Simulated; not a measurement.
All numbers below come from an electronic-structure code, DFT PBE, scalar-relativistic, plane waves, PAW. Settings: cutoff 420 eV, Γ-centred meshes spaced at most about 0.3 Å⁻¹, and about 0.25 Å⁻¹ or finer for metals (2π included), Gaussian smearing. No spin polarisation in the final relaxations.

These are static total energies at zero pressure.

Two forms of HfZrTe4 were relaxed alike.

A.

```cif
data_structure
_symmetry_space_group_name_H-M 'P-3m1'
_symmetry_Int_Tables_number 164
_cell_length_a 3.9725
_cell_length_b 3.9725
_cell_length_c 14.2523
_cell_angle_alpha 90.000
_cell_angle_beta 90.000
_cell_angle_gamma 120.000
_cell_volume 194.78
loop_
_atom_site_label
_atom_site_type_symbol
_atom_site_symmetry_multiplicity
_atom_site_Wyckoff_symbol
_atom_site_fract_x
_atom_site_fract_y
_atom_site_fract_z
_atom_site_occupancy
Zr1 Zr 1 a 0.00000 0.00000 0.00000 1
Hf1 Hf 1 b 0.00000 0.00000 0.50000 1
Te1 Te 2 d 0.33333 0.66667 0.12638 1
Te2 Te 2 d 0.33333 0.66667 0.62446 1
```

B.

```cif
data_structure
_symmetry_space_group_name_H-M 'P2/m'
_symmetry_Int_Tables_number 10
_cell_length_a 6.8951
_cell_length_b 3.9724
_cell_length_c 7.1314
_cell_angle_alpha 90.000
_cell_angle_beta 90.001
_cell_angle_gamma 90.000
_cell_volume 195.33
loop_
_atom_site_label
_atom_site_type_symbol
_atom_site_symmetry_multiplicity
_atom_site_Wyckoff_symbol
_atom_site_fract_x
_atom_site_fract_y
_atom_site_fract_z
_atom_site_occupancy
Zr1 Zr 1 e 0.50000 0.50000 0.00000 1
Hf1 Hf 1 a 0.00000 0.00000 0.00000 1
Te1 Te 2 n 0.16503 0.50000 0.75031 1
Te2 Te 2 m 0.66921 0.00000 0.74911 1
```

Question: Which placement of the atoms is lower in energy, and by how much?

Answer: They are level within the accuracy (under 1 meV/atom apart). The two share one framework of sites and differ in which element sits where. A has Zr and Hf ordered on cadmium iodide sites, space group P-3m1 (No. 164), 32.5 Å³/atom and no gap on its mesh; B has Zr and Hf ordered on cadmium iodide sites, space group P2/m (No. 10), 32.6 Å³/atom and no gap. Counting Te atoms around Hf and Zr (those within 1.25 times the shortest such distance or 1.15 times the sum of covalent radii), A and B both have Hf 6, Zr 6. In A, around Zr lie 6 Te at 2.92 Å; around Hf lie 6 Te at 2.90 Å; Te on its first site has 3 Zr at 2.92 Å; 1 more site not described. In B, around Zr lie 6 Te at 2.92 Å; Hf is surrounded by 6 Te at 2.90 Å; Te on its first site is surrounded by 2 Hf at 2.90 Å and 1 Zr at 2.92 Å; 1 more site not described. Both come from invented guesses.

The k mesh leaves some 4 meV/atom of noise in the energy of each metallic cell. Weakly bound directions are ill-defined at this level, which has no dispersion term (P-3m1, P2/m), and this can change margins and order among such cells. Spin–orbit coupling, which can matter for Hf and Te, is left out. With atoms moved at random, P-3m1 came back. Other cells relaxed within their symmetry can be saddle points.

Time and hardware: of two of the runs behind this (PBE cell relaxation; inputs of 6 atoms), the shorter needed 3.8 min of wall time and the longer 5.7 min, on one thread of Intel Xeon Platinum 8375C (Ice Lake). Launch command: `dft run input.yaml --threads 1 --pin off --max-ram 2560MiB --backend cpu --events-out ev --progress --plain --runs-dir out`. The hosts were shared, and the program was a development build.
